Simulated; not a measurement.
# ZrGe: from a guess to a relaxed structure, part 2 of 2

Aim: relax a trial structure of ZrGe and see where it ends.

DFT PBE, scalar-relativistic, plane waves, PAW.

### Step 4. Spin check on a coarse mesh

input.yaml reads:

```yaml
crystal:
  lattice:
    - [3.6979833071, 0.5983816285, 0.0]
    - [-0.5997144386, 3.6977673947, 0.0]
    - [0.0, 0.0, 23.8]
  atoms:
    - { symbol: Zr, position: [0.0, 0.0, 0.2941176471], spin: 1.0 }
    - { symbol: Ge, position: [0.5, 0.5, 0.2941176471] }
  periodic: [true, true, false]
basis:
  ecutwfc: 420
kpoints:
  mp_grid: { grid: [4, 4, 1] }
hamiltonian:
  xc: pbe
scf:
  occupations: { method: gaussian, width: 0.1 }
  lower_state_search: "off"
output:
  forces: true
  stress: true
  eigenvalues: true
  populations: true
magnetization:
  spin_polarized: true
```

The run is started by

```
> dft run input.yaml --threads 1 --pin off --max-ram 2048MiB --backend cpu --events-out ev --progress --plain --runs-dir out
```

The program printed (excerpt; [...] marks lines left out):

```text
[...]
SCF converged after 17 iterations
Magnetization: -0.0000 μB (13.0000 up, 13.0000 down)
Absolute magnetization: 0.0000 μB (∫|ρ↑−ρ↓|, with the PAW one-centre terms)
Spin contamination: 0.0000 ħ² per cell (⟨S²⟩ above its minimum at these occupations)
Per-site moments (μB) at R_I (Å): [(-4.160691745093623e-6, 1.0924664829963535), (4.989448145077054e-7, 1.0924664829963535)]
Free energy (F): -8478.079229 eV
[...]
E sigma→0 (E₀):  -8478.074719 eV
Entropy (-TS):   -0.009019 eV (-4.509 meV/atom)
Fermi energy:    -3.737091 eV
[...]
--- Forces (eV/Å), atoms counted from 1 ---
  atom   1  Zr     0.00000000     0.00000000     0.00000000
  atom   2  Ge     0.00000000     0.00000000     0.00000000
[...]
--- 2D stress c σ (N/m, compression-positive) ---
        0.005585       0.018587       0.000000
        0.018587       0.017954       0.000000
        0.000000       0.000000       0.000000
  P = ½ c Tr σ = 0.0118 N/m
--- Band table (eV; the first three rows and the last of 14) ---
  k-point 0 ↑: bands = ["-53.2115", "-31.6147", "-31.0200", "-31.0200", "-27.3044", "-27.2688", "-27.2688", "-27.2664", "-27.2211", "-12.6720", "-5.1523", "-4.6576", "-3.7336", "-2.3468", "-2.3456", "-2.2274", "-1.7503", "-1.7494"]
[...]
--- Löwdin populations: 2 sites ---
  site symbol       q [e]    m [muB]
     0     Zr     11.3164    -0.0000
     1     Ge     14.6292     0.0000
  spilling = 0.002089 (of n_electrons = 26.000000)
```

Wall time 11 s (1 thread of Arm Neoverse V2, shared host); peak memory 0.53 GiB.

Per atom:

```tsv
atom	Löwdin electrons
Zr1	11.32
Ge2	14.63
```

The same cell is solved with trial moments on Zr. The largest site moment that stays is 0.00 μB and the cell's total 0.00 μB. The workflow keeps spin only above 0.25 μB on a site, so the next run goes without spin.

### Step 5. Full relaxation

The end of the coarse run is the new start.

input.yaml reads:

```yaml
crystal:
  lattice:
    - [3.6979833071, 0.5983816285, 0.0]
    - [-0.5997144386, 3.6977673947, 0.0]
    - [0.0, 0.0, 23.8]
  atoms:
    - { symbol: Zr, position: [0.0, 0.0, 0.2941176471] }
    - { symbol: Ge, position: [0.5, 0.5, 0.2941176471] }
  periodic: [true, true, false]
basis:
  ecutwfc: 420
kpoints:
  mp_grid: { grid: [14, 14, 1] }
hamiltonian:
  xc: pbe
scf:
  occupations: { method: gaussian, width: 0.1 }
output:
  forces: true
  stress: true
  eigenvalues: true
relax:
  adjacent_minimum: "off"
  f_tol: 0.01
  max_steps: 80
  cell: { stress_2d_tol: 0.02 }
```

The run is started by

```
> dft run input.yaml --threads 1 --pin off --max-ram 2048MiB --backend cpu --events-out ev --progress --plain --runs-dir out
```

The program printed (excerpt; [...] marks lines left out):

```text
Warning: RAYON_NUM_THREADS=1 ignored (pool sized by the plan → 1); use --threads N
[...]
[... 4 set-up lines as earlier in the session ...]
[...]
Crystal: 2 atoms, lattice volume = 333.989 Å³
Basis set: ecut = 420 eV, 6511 PW (Γ), exchange–correlation on 54×54×320 points (8 copies of the dense FFT grid, shifted against one another)
Bands: 17, of which v1, the nominal top of the filled ones, is band 13 counted from 1 (12 counted from 0)
[... 1 set-up line as earlier in the session ...]
Space group: Cmmm (ITA 65), of the structure as read, at distance tolerance 6.9e-5 Å
k-points: 57 of 196
[...]
SCF iter   1: F=—  HF=-8478.081302 eV  |F-HF|=—  |Δ(HF+E_count)|=         —  Δρ=2.64e-3  dr2=6.32e-2  ethr=1.77e-3  ⟨swp⟩=8.4  Hψ=6393  notcnv=0
[...]
--- 2D stress c σ (N/m, compression-positive) ---
        0.004744      -0.001336       0.000000
       -0.001336       0.003854       0.000000
        0.000000       0.000000       0.000000
  P = ½ c Tr σ = 0.0043 N/m
--- Band table (eV; the first three rows and the last of 57) ---
  k-point 0: bands = ["-53.2230", "-31.6302", "-31.0270", "-31.0270", "-27.2777", "-27.2483", "-27.2441", "-27.2441", "-27.2022", "-12.6556", "-5.1370", "-4.6526", "-3.7320", "-2.3492", "-2.3491", "-2.2250", "-1.7321"]
[...]
--- Relaxed structure (2 steps of the walk, 2 accepted, 1 SCFs on fresh bases) ---
  F+E_penalty+E_count = -8478.06704166 eV   max|allowed force component| = 1.735e-29 eV/Å   (the final SCF, on the basis selected at the relaxed cell)
  cell:  # Å, volume = 333.8808 Å³
    - [3.697269826608275, 0.5989993396998605, 0.0]
    - [-0.5989030666010066, 3.697285422647914, 0.0]
    - [0.0, 0.0, 23.8]
  atoms:
    - { symbol: Zr, position: [-6.343591714432995e-36, 1.0265352942688365e-36, 0.2941176471] }
    - { symbol: Ge, position: [0.49999999999999994, 0.5, 0.2941176471] }
```

Wall time 54 s (1 thread of Arm Neoverse V2, shared host); peak memory 0.67 GiB.

Step by step:

```tsv
step	energy from step 1 (eV/cell)	largest force component (eV/Å)	area (Å²)
1	0.0000	0.0000	14.033
2	0.0000	0.0000	14.029
3	0.0000	0.0000	14.029
```

Step 1 is the start. The plane-wave basis is chosen anew at step 3, where the geometry repeats and the energy can jump.

```tsv
	before	after
a (Å)	3.746	3.745
b (Å)	3.746	3.745
γ (°)	90.0	90.0
area (Å²/atom)	7.02	7.01
thickness between outermost nuclei (Å)	0.00	0.00
shortest distance (Å)	2.648	2.648
layer group	p4/mmm (No. 61)	p4/mmm (No. 61)
```

### Step 6. Results

What follows sums up all 2 parts. Changes of volume or cell count from the first structure of part 1.

| quantity | value |
| --- | --- |
| symmetry at the end (tolerance 0.05 Å) | layer group p4/mmm (No. 61) |
| relaxed cell | a = 3.745 Å, b = 3.745 Å, γ = 90.0° |
| area | 7.01 Å²/atom |
| thickness between outermost nuclei | 0.00 Å |
| energy over the elements | +0.38 eV/atom |
| gap on the mesh | none (metal) |

In words: The symmetry goes from layer group cmmm (No. 47) to layer group p4/mmm (No. 61), and the area per atom shrinks by 15.8 % from the first guess. With a positive formation energy it can't be a ground state. No finished test with a distortion of lower symmetry is shown, so the end may be a saddle point. Other magnetic orders were not searched. The last relaxation has no spin, and with this many d or unpaired electrons a magnetic state may lie lower.

Counted by bands, a gap of 0.03 eV stays open on the mesh in one run that reads as metallic: the smearing reaches across it.
